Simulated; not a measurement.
## Th3N4: what the numbers say

**The experiment.** The Crystallography Open Database holds a cell as deposited of trigonal Th3N4 (space group R-3m), temperature not stated (1971): a, c = 3.875, 27.390 Å, 16.96 Å³/atom.

Computed with an electronic-structure code (plane waves, PAW, 420 eV cutoff): PBE, scalar-relativistic, no spin polarisation, 8×8×8 k-mesh, Gaussian smearing of 0.05 eV. The datasets are the program's generated set soft_2.

The start was a prototype's sites filled with these elements; the Crystallography Open Database holds the compound in this structure.

The relaxed structure (symmetry read at 0.01 Å). It takes space group R-3m (No. 166, trigonal). Conventional cell: a = 3.879 Å, b = 3.879 Å, c = 27.481 Å, α = 90.00°, β = 90.00°, γ = 120.00°. Around Th (site symmetry -3m) lie 6 N at 2.54 Å. Th (site symmetry 3m) has 4 N at 2.31 to 2.45 Å as nearest neighbours. N (site symmetry 3m) is surrounded by 4 Th at 2.31 to 2.45 Å. N (site symmetry 3m) has 6 Th at 2.54 to 2.91 Å as nearest neighbours. (Neighbours are counted to 15 % beyond the shortest distance.)

**Question.** Should it be a metal or an insulator?

**Answer.** Formal charges Th⁴⁺, N³⁻ balance and leave closed shells on every ion, so a band insulator is expected, and the gap is 1.45 eV.

**Question.** What kind of gap is it?

**Answer.** It is indirect: 1.45 eV, against 1.90 eV for the smallest direct gap. Within 0.6 eV of the edges the projected states are 74 % N 2p at the top of the valence band and 47 % Th 6d at the bottom of the conduction band. The conduction edge mixes several shells, so no single label fits the gap.

**Question.** How ionic is it?

**Answer.** Bader charges against formal ones: Th +2.28 (+4), N −1.71 (−3). The cations give up 57 % of the formal charge; Bader charges stay under formal ones because the anions' density reaches into the cations' basins, the more so the higher the formal charge and the softer the anion.

**Question.** How stiff is it, in energy terms?

**Answer.** B0·V0 = 138.1 GPa × 17.05 Å³ = 14.69 eV/atom sets the scale: near the minimum ΔE ≈ ½ B0 V0 x², with x = V/V0 − 1, and a pressure of 1.4 GPa squeezes the volume by about 1 %. At the ends of the curve: x = −5.5 % predicts 22.1 meV/atom and the run gives 24.2; x = +10.0 % predicts 73.7 meV/atom and the run gives 63.3. Compression costs more and expansion less than the parabola says, since the crystal stiffens as it shrinks; B0′ measures that.

All results together:

| Quantity | Value |
| --- | --- |
| Volume | 17.05 Å³/atom |
| Band gap | 1.45 eV (band path included; the mesh alone gives 1.50 eV) |
| Smallest direct gap | 1.90 eV |
| Bader charges | Th 2.26, 2.30; N -1.68, -1.74 e |
| f electrons (orthogonalised atomic orbitals) | Th 0.70, 0.71 |
| Formation energy from the elements (0 K, uncorrected) | -1.58 eV/atom |
| Bulk modulus (Birch–Murnaghan) | 138 GPa |
| Pressure derivative B0′ | 3.8 |
| Shear modulus (Hill) | 48 GPa |
| Young's modulus | 130 GPa |
| Poisson's ratio | 0.35 |
| Elastically stable | yes |

**Against experiment.** PBE gives 3.879, 27.481 Å and 17.05 Å³/atom, +0.5 % in volume (+0.2 % in length) from the database's cell. Agreement this close is partly luck: the calculation is for a static lattice, the crystal has zero-point motion and thermal expansion.

Semilocal functionals underestimate band gaps, commonly by a third or more. For elements this heavy, spin–orbit coupling would shift levels and gaps; it isn't included here.

Wall-clock times with 7 atoms in the input, where recorded: PBE fixed-volume relaxation (7 runs), 26 to 33 s each; PBE single point, 35 s; PBE elastic-constant run, 5.3 min. They ran on 4 threads of Arm Neoverse V2. Launch command: `dft run input.yaml --threads 4 --pin off --max-ram 6144MiB --backend cpu --events-out ev --progress --plain --runs-dir out`. Each time covers all that its run computed. The hosts were shared, and the program was a development build.
